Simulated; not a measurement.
# Single run: AgS

Run with:

```bash
dft run input.yaml --threads 1 --pin off --max-ram 2560MiB --backend cpu --events-out ev --progress --plain --runs-dir out
```

input.yaml:

```yaml
crystal:
  lattice:
    - [4.19919327, 0.01428448, 0.00541089]
    - [-2.08722646, 3.63412843, 0.03779648]
    - [0.00872901, 0.07544142, 6.75465283]
  atoms:
    - { symbol: Ag, position: [0.301362, 0.640486, 0.008043] }
    - { symbol: Ag, position: [0.680259, 0.348286, 0.509061] }
    - { symbol: S, position: [0.302909, 0.642062, 0.378795] }
    - { symbol: S, position: [0.654817, 0.347203, 0.896689] }
kpoints:
  mp_grid: { grid: [8, 8, 4], shift: [0.5, 0.5, 0.5] }
magnetization:
  spin_polarized: false
scf:
  occupations: { method: gaussian, width: 0.15 }
hamiltonian:
  pseudopotentials: { kind: paw }
  xc: r2scan
basis:
  ecutwfc: 500
output:
  forces: true
  stress: true
  eigenvalues: true
```

Origin of the cell: a known structure type with other elements, at an estimated volume, so it need not be a known compound.

Output (shortened):

```
Pseudopotentials: kind: paw
Pseudopotential: Ag, paw, valence charge 19, recommended cutoff 500 eV (meta_gga), Ag.paw
Pseudopotential: S, paw, valence charge 6, recommended cutoff 500 eV (meta_gga), S.paw
Functional definition: r2SCAN
  exchange = r2scan_x(k0 = k0, k1 = k1, a1 = a1)
  correlation = r2scan_c
Crystal: 4 atoms, lattice volume = 103.267 Å³
Basis set: ecut = 500 eV, 2639 PW (Γ), exchange–correlation on 128×128×200 points (64 copies of the dense FFT grid, shifted against one another)
Bands: 30, of which v1, the nominal top of the filled ones, is band 25 counted from 1 (24 counted from 0)
Symmetry: 1 space group operations
Space group: P1 (ITA 1), of the structure as read, at distance tolerance 4.7e-5 Å
[… 7 lines left out …]
Initial density: superposition of atomic densities (neutral atoms: chi_scale 0, normalization atom), corrected by the library's trained network
Functional: x = r2scan, c = r2scan; τ floored in thin density (d = 2e-4 eV/Å³)
SCF iter   1: F=—  HF=-17018.617271 eV  Δρ=7.31e-3  dr2=4.88e-2  dr2_τ=7.79e-3
SCF iter   2: F=—  HF=-17018.619865 eV  Δρ=1.92e-3  dr2=6.49e-3  dr2_τ=2.18e-4
SCF iter   3: F=—  HF=-17018.619654 eV  Δρ=1.59e-3  dr2=3.40e-3  dr2_τ=4.76e-5
SCF iter   4: F=—  HF=-17018.618977 eV  Δρ=5.31e-4  dr2=5.48e-4  dr2_τ=1.44e-5
SCF iter   5: F=—  HF=-17018.618854 eV  Δρ=1.54e-4  dr2=2.94e-5  dr2_τ=2.42e-6
SCF iter   6: F=—  HF=-17018.618840 eV  Δρ=5.06e-5  dr2=3.53e-6  dr2_τ=2.71e-7
SCF iter   7: F=—  HF=-17018.618841 eV  Δρ=1.29e-5  dr2=2.19e-7  dr2_τ=1.00e-8
SCF iter   8: F=-17018.618841 eV  HF=-17018.618841 eV  Δρ=4.03e-6  dr2=3.34e-8  dr2_τ=1.17e-9
SCF 1 converged in 8 iterations: F = -17018.618841 eV  dr2 = 3.34e-8
SCF converged after 8 iterations
Free energy (F): -17018.618841 eV
Harris-Foulkes:  -17018.618841 eV  (|F-HF|=1.86e-8)
Internal energy: -17018.560161 eV  (E = F + TS)
E sigma→0 (E₀):  -17018.589501 eV
Entropy (-TS):   -0.058680 eV (-14.670 meV/atom)
Fermi energy:    5.553298 eV
--- Per-component energies (eV) ---
  E_band       = -907.594893
  E_kinetic    = 1258.047010
  E_local      = -7197.456915  (includes V_loc(G=0)·N_el)
  E_nonlocal   = 221.094018
  E_hartree    = 3167.025075
  E_xc         = -533.827213
  E_vxc        = -706.343052  (∫ρ·V_xc dr)
  E_paw        = -9063.380107  (= ΣΔE_a)
  E_vpaw       = -863.821746  (= ΣTr[D̂ρ^β])
  E_aug_tail   = 0.000125  (compensation charges beyond the density's cutoff)
  E_vtau       = 46.835432  (kinetic-family band-sum trace: ∫τ·v_τ [+ j·A + Jᵃ·Aᵃ] dr)
  E_ewald      = -4868.824000
  E_core_change = -1.238155  (= ΣΔE_core)
  E_smearing   = -0.058680  (= −TS)
  Σ components = -17018.618841   (vs F -17018.618841, Δ=0.00e0)
--- Forces (eV/Å), atoms counted from 1 ---
  atom   1  Ag    -0.021764     0.226828     0.057788
  atom   2  Ag    -0.323471    -0.210574     0.152734
  atom   3  S      0.304380     0.249460     0.162420
  atom   4  S      0.040838    -0.265742    -0.372991
  max |Σ_I F_I| component: 4.97e-5 eV/Å
--- Stress (GPa, compression-positive) ---
       -4.834618       0.291242      -0.408076
        0.291242      -6.438543      -0.176845
       -0.408077      -0.176845      -5.175598
  P = ⅓ Tr σ = -5.4829 GPa (-54.829 kbar)
```

Time: 32 s of wall time on 1 CPU thread(s) of a shared host, from the program's own first density.
